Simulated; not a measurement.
# Thickness series of a Cu/hBN/Cu junction, part 2 of 6

Aim: the conductance of Cu/hBN/Cu junctions as the barrier thickens. Both electrodes are Cu fcc(111); the barrier is hBN sheets (three sheets in the relaxed core). In the first transport cell, after relaxation, the nearest pair of electrode and barrier is Cu–N at 2.96 Å, along the normal, too long for a bond, at the lower face and Cu–N at 2.94 Å, along the normal, too long for a bond, at the upper one. A gap without bonds adds to the barrier. All share a net of side 2.567 Å, which strains the lower electrode by +0.0 % and the barrier by +2.3 %, against typed lattice constants near PBE's. The first steps treat the bulk electrodes alone.

PBE+D3(BJ) DFT, plane waves, PAW files (the session's first sound run).

So far: The structure; The strained electrode.

## (3) Relaxing the interfaces

System of this step: Cu/hBN/Cu. The cell holds 14 atoms: 8 Cu, 3 B and 3 N. Cell: a = 2.567 Å, b = 2.567 Å, c = 41.034 Å, α = 90.0°, β = 90.0°, γ = 120.0°. Vacuum lies along c.

The starting distances are typed guesses, too rough for a quantity that is exponential in distance. A short slab in vacuum serves: only the barrier and the layers next to it are taken over, and later cells can add or drop layers in the barrier's middle. The dipole correction removes the field that unlike faces would set up across the vacuum. Dispersion is added because the sheets are held by van der Waals forces.

File input.yaml:

```yaml
crystal:
  lattice:
    - [2.567, 0.0, 0.0]
    - [-1.2835, 2.2230872115, 0.0]
    - [0.0, 0.0, 41.0339948294]
  atoms:
    - { symbol: Cu, position: [0.0, 0.0, 0.1949603014] }
    - { symbol: Cu, position: [0.33333333, 0.66666667, 0.246031756] }
    - { symbol: Cu, position: [0.66666667, 0.33333333, 0.2971032107] }
    - { symbol: Cu, position: [0.0, 0.0, 0.3481746653] }
    - { symbol: B, position: [0.66666667, 0.33333333, 0.4188477745] }
    - { symbol: "N", position: [0.0, 0.0, 0.4188477745] }
    - { symbol: "N", position: [0.66666667, 0.33333333, 0.5] }
    - { symbol: B, position: [0.0, 0.0, 0.5] }
    - { symbol: B, position: [0.66666667, 0.33333333, 0.5811522255] }
    - { symbol: "N", position: [0.0, 0.0, 0.5811522255] }
    - { symbol: Cu, position: [0.0, 0.0, 0.6518253347] }
    - { symbol: Cu, position: [0.33333333, 0.66666667, 0.7028967893] }
    - { symbol: Cu, position: [0.66666667, 0.33333333, 0.753968244] }
    - { symbol: Cu, position: [0.0, 0.0, 0.8050396986] }
kpoints:
  mp_grid: { grid: [12, 12, 1] }
scf:
  occupations: { method: fermi_dirac, width: 0.1 }
  max_iter: 150
hamiltonian:
  xc: pbe
  dispersion: d3bj
efield:
  axis: 3
  dipole_correction: true
relax:
  f_tol: 0.04
  max_steps: 60
output:
  forces: true
```

Run with:

```sh
dft run input.yaml --threads 4 --pin off --max-ram 12288MiB --backend cpu --events-out ev --progress --plain --runs-dir out
```

Numbers of over 12 decimals in the logs are rounded to 6 here.

Output:

```text
[...]
Crystal: 14 atoms, lattice volume = 234.167 Å³
Basis set: ecut = 420 eV, 4691 PW (Γ), exchange–correlation on 36×36×576 points (8 copies of the dense FFT grid, shifted against one another)
Bands: 106, of which v1, the nominal top of the filled ones, is band 88 counted from 1 (87 counted from 0)
Symmetry: 6 space group operations
[...]
k-points: 19 of 144 (time reversal used)
[...]
SCF iter   1: F=—  HF=-54631.142469 eV  |F-HF|=—  |Δ(HF+E_count)|=         —  Δρ=6.83e-3  dr2=1.09e0  ethr=1.77e-3  p=0.000 e·Å  D=1.82e-5 V/Å  ΔV_dip=-0.00 eV  dr2_dipole=4.75e-6  V_vac-E_F(+/−)=4.63/4.63 eV  ⟨swp⟩=6.4  Hψ=7658  notcnv=0  defer=72
efield: sawtooth ramp at fractional position 0.9500 (placed from the atoms, in the widest stretch of the axis that holds none; the zero of the levels goes with the place), width 0.1000; the density the first Hamiltonian is built on has a dipole p = 0.000 e·Å; the dipole correction subtracts the counter field D = 1.82e-5 V/Å, which shifts the + side's vacuum level by -0.00 eV against the − side's; the planar-averaged density in the ramp window peaks in size at 8.5e-5 e/Å³
[...]
SCF iter   2: F=—  HF=-54631.135099 eV  |F-HF|=—  |Δ(HF+E_count)|=   7.37e-3  Δρ=7.48e-3  dr2=6.14e-1  ethr=6.18e-4  p=-0.000 e·Å  D=-1.22e-5 V/Å  ΔV_dip=0.00 eV  dr2_dipole=1.07e-5  V_vac-E_F(+/−)=4.82/4.82 eV  ⟨swp⟩=2.3  Hψ=2500  notcnv=0  defer=155
[...]
SCF iter   7: F=-54631.112290 eV  HF=-54631.112302 eV  |F-HF|=1.16e-5  |Δ(HF+E_count)|=   2.67e-6  Δρ=8.14e-5  dr2=1.42e-5  ethr=1.62e-8  p=-0.000 e·Å  D=-2.94e-6 V/Å  ΔV_dip=0.00 eV  dr2_dipole=9.26e-9  V_vac-E_F(+/−)=4.78/4.78 eV  ⟨swp⟩=4.1  Hψ=6072  notcnv=0
SCF 1 converged in 7 iterations: F = -54631.112290 eV  dr2 = 1.42e-5
[...]
relax step   1: F+E_penalty+E_count = -54631.11229013 eV  Δ(F+E_penalty+E_count) = +0.000e0 eV  max|allowed force component| = 3.288e-1 eV/Å  Δτ_max = 0.0000 Å  (7 SCF iters, dr2 threshold 4.00e-5 eV, accepted)
[...]
SCF iter   1: F=—  HF=-54631.189902 eV  |F-HF|=—  |Δ(HF+E_count)|=         —  Δρ=7.04e-3  dr2=1.15e-1  ethr=7.75e-5  p=-0.000 e·Å  D=-3.04e-6 V/Å  ΔV_dip=0.00 eV  dr2_dipole=8.00e-5  V_vac-E_F(+/−)=4.79/4.79 eV  ⟨swp⟩=1.8  Hψ=6790  notcnv=0  defer=127
efield: sawtooth ramp at fractional position 0.9500 (handed on by an earlier solve), width 0.1000; the density the first Hamiltonian is built on has a dipole p = -0.000 e·Å; the dipole correction subtracts the counter field D = -3.04e-6 V/Å, which shifts the + side's vacuum level by +0.00 eV against the − side's; the planar-averaged density in the ramp window peaks in size at 2.9e-5 e/Å³
[...]
SCF iter   2: F=—  HF=-54631.197914 eV  |F-HF|=—  |Δ(HF+E_count)|=   8.01e-3  Δρ=8.47e-3  dr2=1.77e-1  ethr=6.55e-5  p=-0.000 e·Å  D=-2.06e-4 V/Å  ΔV_dip=0.01 eV  dr2_dipole=3.36e-5  V_vac-E_F(+/−)=4.87/4.86 eV  ⟨swp⟩=2.8  Hψ=3887  notcnv=0  defer=127
[...]
SCF iter   7: F=-54631.158932 eV  HF=-54631.158936 eV  |F-HF|=4.21e-6  |Δ(HF+E_count)|=   2.69e-6  Δρ=5.90e-5  dr2=6.20e-6  ethr=3.84e-9  p=-0.000 e·Å  D=-2.15e-6 V/Å  ΔV_dip=0.00 eV  dr2_dipole=7.43e-9  V_vac-E_F(+/−)=4.77/4.77 eV  ⟨swp⟩=3.5  Hψ=8227  notcnv=0
SCF 2 converged in 7 iterations: F = -54631.158932 eV  dr2 = 6.20e-6
[...]
relax step   2: F+E_penalty+E_count = -54631.15893206 eV  Δ(F+E_penalty+E_count) = -4.664e-2 eV  max|allowed force component| = 2.347e-1 eV/Å  Δτ_max = 0.0667 Å  (7 SCF iters, dr2 threshold 6.76e-6 eV, accepted)
SCF iter   1: F=—  HF=-54631.230379 eV  |F-HF|=—  |Δ(HF+E_count)|=         —  Δρ=9.21e-3  dr2=1.64e-1  ethr=1.14e-3  p=-0.000 e·Å  D=-1.96e-6 V/Å  ΔV_dip=0.00 eV  dr2_dipole=2.28e-4  V_vac-E_F(+/−)=4.76/4.76 eV  ⟨swp⟩=4.2  Hψ=4617  notcnv=0  defer=142
[...]
SCF iter   8: F=-54631.181818 eV  HF=-54631.181820 eV  |F-HF|=1.79e-6  |Δ(HF+E_count)|=   3.52e-6  Δρ=4.17e-5  dr2=2.43e-6  ethr=1.96e-9  p=0.000 e·Å  D=1.21e-6 V/Å  ΔV_dip=-0.00 eV  dr2_dipole=3.48e-9  V_vac-E_F(+/−)=4.75/4.75 eV  ⟨swp⟩=3.5  Hψ=7913  notcnv=0
SCF 3 converged in 8 iterations: F = -54631.181818 eV  dr2 = 2.43e-6
relax step   3: F+E_penalty+E_count = -54631.18181779 eV  Δ(F+E_penalty+E_count) = -2.289e-2 eV  max|allowed force component| = 2.302e-2 eV/Å  Δτ_max = 0.0896 Å  (8 SCF iters, dr2 threshold 3.44e-6 eV, accepted)
[...]
SCF iter   5: F=-54631.181820 eV  HF=-54631.181820 eV  |F-HF|=1.04e-8  |Δ(HF+E_count)|=   2.10e-8  Δρ=2.34e-6  dr2=1.09e-8  ethr=5.68e-11  p=0.000 e·Å  D=1.99e-6 V/Å  ΔV_dip=-0.00 eV  dr2_dipole=3.31e-12  V_vac-E_F(+/−)=4.75/4.75 eV  ⟨swp⟩=4.3  Hψ=6415  notcnv=0
SCF 4 converged in 5 iterations: F = -54631.181820 eV  dr2 = 1.09e-8
relax step   4: F+E_penalty+E_count = -54631.18181994 eV  Δ(F+E_penalty+E_count) = -2.143e-6 eV  max|allowed force component| = 2.303e-2 eV/Å  Δτ_max = 0.0000 Å  (5 SCF iters, accepted)
SCF converged after 5 iterations
Free energy (F): -54631.181820 eV
[...]
Internal energy: -54631.118382 eV  (E = F + TS)
E sigma→0 (E₀):  -54631.150101 eV
Entropy (-TS):   -0.063438 eV (-4.531 meV/atom)
Fermi energy:    6.789049 eV
Dipole field:    D = -0.000000 V/Å  (p = -0.000000 e·Å, saw-weighted, corrected)
Work function:   Φ+ = 4.7524 eV   Φ− = 4.7524 eV
Levels:          The Fermi level and band energies are counted from a zero that moves with the ramp; work functions are not
[...]
--- Forces (eV/Å), atoms counted from 1 ---
  atom   1  Cu     0.00000000    -0.00000000     0.00370820
  atom   2  Cu    -0.00000000    -0.00000000    -0.01886233
  atom   3  Cu     0.00000000    -0.00000000     0.02212982
  atom   4  Cu     0.00000000     0.00000000     0.00680212
  atom   5  B     -0.00000000    -0.00000000     0.01602766
  atom   6  N      0.00000000     0.00000000    -0.01228874
  atom   7  N     -0.00000000    -0.00000000    -0.00822839
  atom   8  B      0.00000000     0.00000000     0.00055542
  atom   9  B     -0.00000000    -0.00000000    -0.01515535
  atom  10  N      0.00000000     0.00000000     0.02196986
  atom  11  Cu     0.00000000    -0.00000000    -0.00785582
  atom  12  Cu    -0.00000000     0.00000000    -0.02303217
  atom  13  Cu     0.00000000     0.00000000     0.01823819
  atom  14  Cu     0.00000000     0.00000000    -0.00400854
  max |Σ_I F_I| component: 8.47e-8 eV/Å
--- Relaxed structure (4 steps of the walk, 4 accepted, 0 SCFs on fresh bases) ---
  F+E_penalty+E_count = -54631.18181994 eV   max|allowed force component| = 2.303e-2 eV/Å
  atoms:
    - { symbol: Cu, position: [-2.6737546570509726e-17, 3.7007434223103615e-17, 0.198513] }
    - { symbol: Cu, position: [0.333333, 0.666667, 0.248191] }
    - { symbol: Cu, position: [0.666667, 0.333333, 0.297350] }
[...]
- { symbol: B, position: [0.666667, 0.333333, 0.418383] }
    - { symbol: N, position: [-3.3173777201711196e-17, 3.700743422310347e-17, 0.418774] }
    - { symbol: N, position: [0.666667, 0.333333, 0.500407] }
    - { symbol: B, position: [-3.233238145508356e-17, 3.700743422310383e-17, 0.500400] }
    - { symbol: B, position: [0.666667, 0.333333, 0.581736] }
    - { symbol: N, position: [-3.2716782993919314e-17, 3.7007434223103485e-17, 0.581336] }
    - { symbol: Cu, position: [-3.078849507117694e-17, 3.700743422310362e-17, 0.653095] }
    - { symbol: Cu, position: [0.333333, 0.666667, 0.702385] }
    - { symbol: Cu, position: [0.666667, 0.333333, 0.751547] }
    - { symbol: Cu, position: [-3.980157747330561e-17, 3.700743422310363e-17, 0.801231] }
```

Elapsed: 43 s, on 4 threads of Arm Neoverse V1, shared host; peak memory 0.98 GiB.

Relaxation path:

```tsv
step	energy less that of the first step (eV)	largest force component (eV/Å)
1	0.0000	0.3288
2	-0.0466	0.2347
3	-0.0695	0.0230
4	-0.0695	0.0230
```

The run keeps the 6 symmetry operations that it works with, so distortions that break them were not tested.

The atoms that moved most (Å):

```tsv
atom	dx	dy	dz	length
Cu14	0.000	0.000	-0.156	0.156
Cu1	0.000	0.000	0.146	0.146
Cu13	0.000	0.000	-0.099	0.099
Cu2	0.000	0.000	0.089	0.089
Cu4	0.000	0.000	-0.062	0.062
Cu11	0.000	0.000	0.052	0.052
B9	0.000	0.000	0.024	0.024
Cu12	0.000	0.000	-0.021	0.021
```

Numbers from this step:

```
free energy               : -54631.1818 eV
Fermi energy              : 6.789 eV
work function, upper face : 4.752 eV
work function, lower face : 4.752 eV
dipole moment             : -3.55e-7 e·Å
dipole field              : -2.74e-7 V/Å
```

The largest force component on a free atom ends at 0.023 eV/Å. The work functions of the outer faces are 4.75 and 4.75 eV.

(Continued in part 3 of 6.)

[Logs are printed without paths, hosts, clocks, repeated set-up lines and the standing remarks that a program may print on its own settings, such as how far it seeks lower states.]

[Hosts, paths, dates, database ids (printed as entryN), source tags and the programs' standing remarks are cut or masked in the printed files.]
